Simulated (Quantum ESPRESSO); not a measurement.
The system is GaF.

```xyz
2
Lattice="2.8877 0.0000 0.0000 0.0000 2.8877 0.0000 0.0000 0.0000 3.9161" Properties=species:S:1:pos:R:3 pbc="T T T"
Ga    0.0000    0.0000    0.0000
F     1.4438    1.4438    1.9581
```

The cell was built by a generator and needn't be a form met in nature.

* Program: Quantum ESPRESSO 7.5
* Task: phonons
* Functional: PBE
* Potentials or basis: PseudoDojo 0.4.1 SR PBE standard
* Cutoff: 1143 eV
* Density cutoff: 4572 eV
* k mesh: 6 × 6 × 6, shifted
* Occupations: fermi-dirac, width 0.05 eV
* Spin: no spin polarisation
* Mixing beta: 0.5
* Most SCF iterations: 120
* SCF threshold: 4e-10 Ry

The first run showed a gap, so the response started from a second, tighter run with fixed occupations.

Question: Where do the zone-centre optical modes lie?

Answer: A2u at 213i cm⁻¹ (IR); Eu at 133i cm⁻¹ (IR). Polar modes are given without the macroscopic field (transverse values). Imaginary frequencies mark an instability of this cell.

Optical modes at Γ, degenerate ones joined, polar ones without the macroscopic field:
```
cm⁻¹  components  symmetry  active in  IR intensity, summed ((D/Å)²/amu)
213i           1       A2u         IR                              10.61
133i           2        Eu         IR                              15.33
```

Caveat: some modes are imaginary; the cell is more than 3 GPa from zero pressure, which shifts response properties.

The PBE phonon run behind this needed 3.3 min of wall time on one thread of Arm Neoverse V2. The host was shared, so the time is rough.
